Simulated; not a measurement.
# What a trial cell of Os₂N₃ relaxes into

Computed with DFT PBE, scalar-relativistic, plane waves, PAW. Cutoff 420 eV, Γ-centred k mesh, Gaussian smearing, no spin polarisation in the final step.

A relaxed cell is given with its space group left out.

```yaml
crystal:
  lattice:
    - [4.77762, 0.00000, 0.00000]
    - [0.00000, 4.77762, 0.00000]
    - [0.00000, 0.00000, 4.77762]
  atoms:
    - { symbol: Os, position: [0.25000, 0.25000, 0.25000] }
    - { symbol: Os, position: [0.25000, 0.75000, 0.75000] }
    - { symbol: Os, position: [0.75000, 0.75000, 0.25000] }
    - { symbol: Os, position: [0.75000, 0.25000, 0.75000] }
    - { symbol: N, position: [0.00000, 0.50000, 0.50000] }
    - { symbol: N, position: [0.00000, 0.50000, 0.00000] }
    - { symbol: N, position: [0.50000, 0.00000, 0.50000] }
    - { symbol: N, position: [0.00000, 0.00000, 0.50000] }
    - { symbol: N, position: [0.50000, 0.00000, 0.00000] }
    - { symbol: N, position: [0.50000, 0.50000, 0.00000] }
```

Energies over the elements count from the elements' standard structures at the same level (N₂ as a molecule), with no empirical corrections.

Q: What space group does it have?

A: Pn-3m (No. 224). Conventional cell: a = 4.778 Å. Os is coordinated by 6 N at 2.07 Å; N has 4 Os at 2.07 Å and 4 N at 2.39 Å.

Q: How far does it lie from the elements in energy?

A: 1.16 eV/atom.

Q: Is it a metal?

A: Yes, bands cross the Fermi level on the 8×8×8 mesh.

The final run used a 8×8×8 mesh on its 10-atom cell and 0.10 eV smearing. The k mesh leaves about 4 meV/atom of noise in metals. Spin–orbit coupling is left out. The cell came from a trial start, so Os₂N₃ may not exist in this structure.

Cost: 2 runs of about 0.91 core-minutes in all, on Arm Neoverse V2 (shared hosts).